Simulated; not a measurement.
A relaxed cell of GeBr₄ is given with its symmetry left out. The cell was found from a structure generator's guess, not taken from experiment.

Theory: DFT PBE, scalar-relativistic, plane waves, PAW. Cutoff 420 eV, Γ-centred mesh, Gaussian smearing, no spin polarisation.

```cif
data_structure
_symmetry_space_group_name_H-M 'P 1'
_symmetry_Int_Tables_number 1
_cell_length_a 6.9706
_cell_length_b 10.8522
_cell_length_c 6.5709
_cell_angle_alpha 90.000
_cell_angle_beta 90.000
_cell_angle_gamma 90.000
_cell_volume 497.07
loop_
_atom_site_label
_atom_site_type_symbol
_atom_site_fract_x
_atom_site_fract_y
_atom_site_fract_z
_atom_site_occupancy
Ge1 Ge 0.00000 0.00000 0.74914 1
Ge2 Ge 0.50000 0.50000 0.25086 1
Br1 Br 0.30670 0.62155 0.45317 1
Br2 Br 0.69330 0.37845 0.45317 1
Br3 Br 0.80670 0.87845 0.54683 1
Br4 Br 0.19330 0.12155 0.54683 1
Br5 Br 0.18885 0.87516 0.95085 1
Br6 Br 0.81115 0.12484 0.95085 1
Br7 Br 0.68885 0.62484 0.04915 1
Br8 Br 0.31115 0.37516 0.04915 1
```

The zero of energy is the elements' standard structures at the same level; no fitted shifts are applied. The references include crystalline Br.

Question: Find its symmetry and describe it.

Answer: P2_12_12 (No. 18). Conventional cell: a = 6.971 Å, b = 10.852 Å, c = 6.571 Å. Ge has 4 Br at 2.31 Å; Br on its first site is surrounded by 1 Ge at 2.31 Å; around Br on its second site lies 1 Ge at 2.31 Å.

Question: What is its formation energy per atom?

Answer: −0.634 eV/atom. It lies below the elements, which doesn't yet make it stable against other compounds or structures.

Question: Is it a metal?

Answer: No, the gap on the 4×4×4 mesh is 3.06 eV.

The last run used a 4×4×4 mesh for its 10-atom cell and Gaussian smearing of 0.02 eV. Weakly bound directions are ill-defined at this level, which has no dispersion term. Kohn–Sham gaps at this level usually fall short of measured ones. The reference form of Br is held partly by dispersion forces, which this level lacks. Symmetry constrained the relaxation, so the result can be a saddle point.

Timing: 3 of the runs behind this (inputs of 10 atoms; 1 unconverged or failed) lasted 2.8 to 22 min of wall time each, on one thread of Intel Xeon at 2.7 GHz. Launch command: `dft run input.yaml --threads 1 --pin off --max-ram 2560MiB --backend cpu --events-out ev --progress --plain --runs-dir out`. The hosts were shared, and the program was a development build.
